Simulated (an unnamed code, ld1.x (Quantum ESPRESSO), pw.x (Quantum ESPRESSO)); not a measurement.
**Mo: does the TM potential hold in the solid?**

ld1.x (Quantum ESPRESSO) 7.5 input, shortened:

```
&input
   title='Mo', zed=42., rel=1, dft='PBE', iswitch=3,
   config='[Kr] 4d5 4f-2 5s1 5p0'
 /
 &inputp
   pseudotype=2, tm=.true., lloc=-1, rcloc=1.35,
   nlcc=.true.
 /
4
5S  1  0   1.00   0.00  2.45  2.45  0.0
4P  2  1   6.00   0.00  1.65  1.65  0.0
4D  3  2   5.00   0.00  2.35  2.35  0.0
4F  4  3  -2.00   0.45  2.65  2.65  0.0
 &test
   configts(1)='4p6 4d5 5s1 5p0'
 /
```

Atomic tests: cutoffs needed: 45 Ry and 55 Ry (the cutoffs (Ry, on a coarse ladder) from which the occupation-weighted sum of valence levels, in a spherical-Bessel basis at the reference potential, stays within 10 and 1 mRy of its value at 400 Ry); ghost test: ghost state, extra bound levels that the all-electron valence spectrum of the same l lacks: s at -139.3 eV; a true bound ghost makes a file unfit for plane-wave use (spherical-Bessel basis up to 400 Ry, 20 bohr box); largest excitation error: -98 meV (all-electron minus pseudo) for 4p5 4d5 5s1 5p0, out of 7 test configurations.

Crystal test: bcc Mo in pw.x 7.5, no spin, 15³ k-points, Fermi–Dirac smearing 0.01 Ry, cutoffs 70/280 Ry. The lattice is a test structure that the element need not adopt, and mesh and smearing are coarse.

pw.x input:

```
&control
  calculation='scf', prefix='x', pseudo_dir='./', outdir='./tmp', tstress=.true., disk_io='none'
/
&system
  ibrav=0, nat=1, ntyp=1, ecutwfc=70, ecutrho=280, nbnd=14,
  occupations='smearing', smearing='fd', degauss=0.01
/
&electrons
  conv_thr=1e-09, mixing_beta=0.4, electron_maxstep=70
/
ATOMIC_SPECIES
Mo 1.0 Mo.UPF
CELL_PARAMETERS angstrom
  -1.58082582 1.58082582 1.58082582
  1.58082582 -1.58082582 1.58082582
  1.58082582 1.58082582 -1.58082582
ATOMIC_POSITIONS crystal
Mo 0.0000 0.0000 0.0000
K_POINTS automatic
15 15 15 0 0 0
```

```bash
pw.x < Mo.scf.in > Mo.scf.out
```

Problem. How does the run end?

Solution. It converges; the pressure is 46.02 GPa against -0.00 GPa from all-electron LAPW. This is a poor potential for the solid. Note: ghost state, extra bound levels that the all-electron valence spectrum of the same l lacks: s at -139.3 eV. A true bound ghost makes a file unfit for plane-wave use. The log shows:

```
     charge density cutoff     =     280.0000  Ry
     scf convergence threshold =      1.0E-09
     Exchange-correlation= PBE
     number of k points=   120  Fermi-Dirac smearing, width (Ry)=  0.0100
     iteration #  1     ecut=    70.00 Ry     beta= 0.40
     total energy              =    -126.04715345 Ry
     estimated scf accuracy    <       3.76507874 Ry
     iteration #  2     ecut=    70.00 Ry     beta= 0.40
     total energy              =    -125.59486994 Ry
     estimated scf accuracy    <       0.84386871 Ry
     iteration #  3     ecut=    70.00 Ry     beta= 0.40
     total energy              =    -125.66815740 Ry
     estimated scf accuracy    <       0.03396436 Ry
     iteration #  4     ecut=    70.00 Ry     beta= 0.40
     total energy              =    -125.67168621 Ry
     estimated scf accuracy    <       0.00025116 Ry
     iteration #  5     ecut=    70.00 Ry     beta= 0.40
     total energy              =    -125.67174322 Ry
     estimated scf accuracy    <       0.00005009 Ry
     iteration #  6     ecut=    70.00 Ry     beta= 0.40
     total energy              =    -125.67175039 Ry
     estimated scf accuracy    <       0.00000017 Ry
     iteration #  7     ecut=    70.00 Ry     beta= 0.40
     total energy              =    -125.67175050 Ry
     estimated scf accuracy    <       0.00000004 Ry
     iteration #  8     ecut=    70.00 Ry     beta= 0.40
     the Fermi energy is    19.1839 ev
!    total energy              =    -125.67175051 Ry
     estimated scf accuracy    <          8.3E-10 Ry
     smearing contrib. (-TS)   =      -0.00435110 Ry
     The total energy is F=E-TS. E is the sum of the following terms:
     one-electron contribution =     -22.57872183 Ry
     hartree contribution      =      16.64034130 Ry
     xc contribution           =     -32.01691579 Ry
     ewald contribution        =     -87.71210308 Ry
     convergence has been achieved in   8 iterations
          total   stress  (Ry/bohr**3)                   (kbar)     P=      460.23
     Message from routine punch:
     Nothing written, as per user request (disk_io='none')
```

Cost: one of the runs behind this took 1.6 s (wall time) on one thread of Arm Neoverse V1. The machine was shared with other jobs, which can slow a run.
